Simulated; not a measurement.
**Structure relaxation of LiZrPd**

Method: DFT PBE, scalar-relativistic, plane waves, PAW. Cutoff 420 eV, Γ-centred k mesh, Gaussian smearing, no spin polarisation in the final step.

The start puts LiZrPd on the sites of a reported KZnP cell (P6_3/mmc, No. 194), with Li in place of K, Zr in place of Zn, Pd in place of P, at a guessed volume.

```xyz
6
Lattice="3.4669 0.0000 0.0000 -1.7335 3.0024 0.0000 0.0000 0.0000 8.5952" Properties=species:S:1:pos:R:3 pbc="T T T"
Li    0.0000    0.0000    0.0000
Li    0.0000    0.0000    4.2976
Zr    0.0000    2.0016    6.4464
Zr    1.7335    1.0008    2.1488
Pd    0.0000    2.0016    2.1488
Pd    1.7335    1.0008    6.4464
```

Cell and atoms relax at zero pressure; the relaxation can't lower the symmetry of the start. After a coarse first stage the cell is made exact in the group found at 0.06 Å.

The zero of energy is the elements' standard structures at the same level; no fitted shifts are applied.

Problem. Describe the relaxed structure.

Solution. It keeps P6_3/mmc (No. 194), but not the shape of the type it started on. Conventional cell: a = 4.835 Å, c = 5.330 Å. Li has 2 Li at 2.67 Å, 6 Pd at 3.09 Å and 6 Zr at 3.09 Å; around Zr lie 5 Pd at 2.67–2.79 Å and 6 Li at 3.09 Å; Pd is coordinated by 5 Zr at 2.67–2.79 Å and 6 Li at 3.09 Å.

Space group P6_3/mmc (No. 194). a = 4.835 Å, b = 4.835 Å, c = 5.330 Å, α = 90.00°, β = 90.00°, γ = 120.00°
```
atom site symmetry x y z
  Li    2a      -3m.  0.0000  0.0000  0.0000
  Zr    2d      -6m2  0.3333  0.6667  0.7500
  Pd    2c      -6m2  0.3333  0.6667  0.2500
```

Problem. What are its volume, energy, density and gap?

Solution. The volume per atom is 17.98 Å³, the density is 6.30 g/cm³ and the energy over the elements is -0.38 eV/atom. The gap on the 12×12×8 mesh is 0 eV (a metal).

The final run used a 12×12×8 mesh on its 6-atom cell and 0.10 eV smearing. The k mesh leaves about 4 meV/atom of noise in metals. A structure relaxed within its symmetry needn't be a true minimum. The steps took about 2.9 core-minutes in all.